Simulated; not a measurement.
Level of theory: DFT PBE, scalar-relativistic, plane waves, PAW. Settings: cutoff 420 eV, Γ-centred meshes spaced at most about 0.3 Å⁻¹, and about 0.25 Å⁻¹ or finer for metals (2π included), Gaussian smearing. No spin polarisation.

These are static total energies at zero pressure.

Two relaxed structures of Cd5Te2Se3:

A.

```
CELL_PARAMETERS angstrom
-2.25500 2.25500 15.85287
2.25500 -2.25500 15.85287
2.25500 2.25500 -15.85287
ATOMIC_POSITIONS crystal
Cd 0.79687 0.79687 0.00000
Cd 0.39103 0.39103 0.00000
Cd 0.00000 0.00000 0.00000
Cd 0.60898 0.60898 0.00000
Cd 0.20314 0.20314 0.00000
Te 0.94547 0.44547 0.50000
Te 0.55453 0.05453 0.50000
Se 0.34386 0.84386 0.50000
Se 0.15614 0.65614 0.50000
Se 0.75000 0.25000 0.50000
```

B.

```
CELL_PARAMETERS angstrom
2.25079 1.29949 18.37641
-2.25079 1.29949 18.37641
0.00000 -2.59899 18.37641
ATOMIC_POSITIONS crystal
Cd 0.99833 0.99833 0.99833
Cd 0.39526 0.39526 0.39526
Cd 0.80022 0.80022 0.80022
Cd 0.20486 0.20486 0.20486
Cd 0.60152 0.60152 0.60152
Te 0.44719 0.44719 0.44719
Te 0.85184 0.85184 0.85184
Se 0.04710 0.04710 0.04710
Se 0.25340 0.25340 0.25340
Se 0.65026 0.65026 0.65026
```

Question: Which form is favoured at zero pressure, and by what margin per atom?

Answer: They are level within the accuracy (6 meV/atom apart, with A the lower in these runs). A has Te and Se ordered on zinc blende sites, space group I-4m2 (No. 119), 32.2 Å³/atom and a gap of 0.37 eV on its mesh; B has Te and Se ordered on zinc blende sites, space group R3m (No. 160), 32.2 Å³/atom and no gap. In A, around Cd on a site of symmetry 2mm lie 4 Se at 2.70 Å; Te is surrounded by 4 Cd at 2.84 Å; Se on a site of symmetry 2mm has 4 Cd at 2.70–2.71 Å; 3 more sites not described. In B, around Cd on its first site lie 4 Se at 2.69–2.72 Å; around Te on its first site lie 4 Cd at 2.82–2.86 Å; Se on its first site has 4 Cd at 2.69–2.72 Å; 7 more sites not described. Both come from invented guesses.

For metals, differences of a few meV/atom aren't resolved. Spin–orbit coupling, which can matter for Te, is left out. Kohn–Sham gaps at this level usually fall short of measured ones. The missing spin–orbit coupling can work the other way here. The zero gap of R3m may come from the functional, which often closes small gaps. Cells relaxed within their symmetry can be saddle points.
